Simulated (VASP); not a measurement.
Set up this calculation in VASP 6.6.1, as the native input.

```yaml
Task: electric field gradients
Functional: PBE
Potentials_or_basis: VASP PAW PBE potentials, release 64 (Ge_d, I)
Cutoff: 520 eV
k_mesh: 12 × 12 × 12
Occupations: fermi-dirac, width 0.05 eV
Spin: no spin polarisation
Dipole_correction: no
Further_INCAR_settings: ALGO = Fast; EDIFF = 1e-08; NBANDS = 21
```

The structure of GeI2 lies in POSCAR:

```
GeI2
1.0
    0.0000000000      3.7793082368      3.7793082368
    3.7793082368      0.0000000000      3.7793082368
    3.7793082368      3.7793082368      0.0000000000
Ge I
1 2
Direct
    0.0000000000      0.0000000000      0.0000000000
    0.2500000000      0.2500000000      0.2500000000
    0.7500000000      0.7500000000      0.7500000000
```

The cell comes from a database or a generator and needn't be the stable form of this composition.

One way to write it, as run:

INCAR

```
SYSTEM = GeI2
ALGO     = Fast           ! electronic algorithm
EDIFF    = 1E-8           ! SCF threshold, eV
ENCUT    = 520            ! plane-wave cutoff, eV
GGA      = PE             ! functional
ISIF     = 2              ! what is computed and relaxed
ISMEAR   = -1             ! smearing method
LASPH    = .True.         ! aspherical terms in the spheres
LCHARG   = .False.        ! write CHGCAR
LEFG     = .True.       
LREAL    = .False.        ! projectors in reciprocal space
LWAVE    = .False.        ! write WAVECAR
NBANDS   = 21             ! bands
NELM     = 100            ! most SCF steps
PREC     = Accurate       ! precision mode
SIGMA    = 0.05           ! smearing width, eV
```

KPOINTS

```
k-points
0
Gamma
  12 12 12
  0 0 0
```

Potentials or basis: VASP PAW PBE potentials, release 64 (Ge_d, I).

The run is started by

```console
$ cat potpaw_PBE.64/Ge_d/POTCAR potpaw_PBE.64/I/POTCAR > POTCAR
$ mpirun -np 1 vasp_std > vasp.out
```

It gave:

| Quantity | Value |
| --- | --- |
| Pressure | 0.0 GPa |
| Band gap on the k mesh | 0.79 eV, indirect (least direct gap 1.08 eV) |

Caveat: spin-orbit coupling is left out, which moves the levels of the heavy elements.

Run time: 81 s on 1 thread of Intel(R) Xeon(R) 6975P-C (Granite Rapids), on a shared host, peak memory 0.34 GiB.
